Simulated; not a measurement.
## Charge transition levels of Cu started in the widest void in wurtzite AlN

Supercell of 97 atoms (a = 9.341 Å, b = 10.787 Å, c = 9.967 Å, α = 90.00°, β = 90.00°, γ = 90.00°), the single k point (¼, ¼, ¼) without its symmetry partners, the program with PAW and plane waves, without spin–orbit coupling. Each charge state was relaxed with PBEsol; other functionals are single points on PBEsol atoms; where several starts ran, each row takes the lowest. The valence top and gap of the host come from its small cell on a dense mesh, with the band extrema sought between the mesh points, lined up by the mean potential. Energies hold the monopole and alignment terms (assumed dielectric constant 8.5) and put the Fermi level at the host's valence top.

PBEsol (host gap 4.09 eV):

```tsv
charge	energy less that of q = +1 (eV)	moment (μB)	nearest atoms to the placed atom or the middle of the vacant sites (Å)
+1	0.000	0 (no spin)	N 1.95, N 1.95, N 1.95, Al 2.30
0*	3.982	1.0	N 1.95, N 1.95, N 1.95, Al 2.26
−1	8.138	0 (no spin)	N 1.99, N 1.99, N 2.00, Al 2.25
```

(1) Where do the PBEsol transition levels lie? A level (q/q′) is [E(q′) − E(q)]/(q − q′).

HSE06 (host gap 5.54 eV):

| charge | energy less that of q = +1 (eV) | moment (μB) | nearest atoms to the placed atom or the middle of the vacant sites (Å) |
| --- | --- | --- | --- |
| +1 | 0.000 | 0 (no spin) | N 1.95, N 1.95, N 1.95, Al 2.30 |
| 0 | 5.053 | 1.0 | N 1.95, N 1.95, N 1.95, Al 2.26 |
| −1 | 10.291 | 0 (no spin) | N 1.99, N 1.99, N 2.00, Al 2.25 |

(2) Where do the HSE06 transition levels lie? A level (q/q′) is [E(q′) − E(q)]/(q − q′).

(3) By HSE06 the formation energies against the elements at the valence top are 2.14 eV (q = +1), 7.19 eV (q = 0), 12.43 eV (q = −1). Which of these states is stable with the Fermi level 4.16 eV above the valence top?

* the charge sits partly or wholly in a band of the host, so this cell can't place a level with this state, and a match or miss with it says little.

A level within a few tenths of an eV of an edge may be shallow, or near the edge only because that functional's gap is too small. A cell of this size at one k point can't place a shallow carrier.

Semilocal functionals tend to spread a hole or an electron that a hybrid traps, and a hybrid on PBEsol atoms lacks the distortion that traps it.

Each state relaxed from few starts and may have missed a lower structure; the structure can change with the charge, also beyond the atoms listed.

By PBEsol the host's top filled band at this k point lies 0.20 eV below the valence top and its lowest empty band 0.77 eV above the conduction edge. A charge in those bands shifts the levels by as much, and the point-charge term doesn't apply to it.

A level outside the gap means that one of its two charge states isn't stable for a Fermi level in the gap, in this cell.

## Answers

(1) Among the charges computed, from the valence top: (+1/0) at 3.98 eV (with a starred state); (0/−1) at 4.16 eV (with a starred state), above the gap.

(2) Among the charges computed, from the valence top: (+1/0) at 5.05 eV; (0/−1) at 5.24 eV.

(3) E(q) + q·E_F gives 6.30 eV (q = +1), 7.19 eV (q = 0), 8.27 eV (q = −1), so q = +1 (charges beyond the list could lie lower).

In HSE06, interstitial Cu is a donor with its levels high in the gap. Among the computed charges, Cu⁺ is the stable one over most of the gap, neutral Cu only between 5.05 and 5.24 eV, and the negative state above that. The natural reading is a closed 3d shell in Cu⁺, with added electrons entering a state of Cu 4s character pushed up by the surrounding N and Al. The moment of 1.0 μB in the neutral state fits one such electron but doesn't show where it sits. The narrow neutral window suggests that the repulsion between two electrons in this state is weak or largely offset by relaxation; the slightly longer Cu–N distances in the negative state fit the latter.

The HSE06 gap is smaller than the measured gap of AlN, probably because the standard share of exact exchange is too low here, so the donor's depth below the conduction edge remains uncertain. Without substitutional Cu for comparison, the formation energies don't show whether Cu prefers this interstitial site.

Time and hardware: 13 of the runs behind this took 0.7 s to 12 min of wall time each (median 25 s), on 2 to 8 threads of Arm Neoverse V2 (where recorded), plus one NVIDIA GB200 or GB300 GPU for 3 of the runs. Of these: PBEsol single point (3 runs), 0.7 to 31 s each on 2 to 7 threads; HSE06 single point (7 runs), 11 s to 12 min each on 2 to 8 threads, plus one NVIDIA GB200 or GB300 GPU for 2 of the runs; PBEsol relaxation (2 runs, 97 atoms), 6.5 to 51 s each on 7 to 8 threads, plus one NVIDIA GB200 GPU for one of the runs. The times give a sense of scale, and aren't a controlled comparison. Some machines were shared, so the times are rough. The program was a development build.
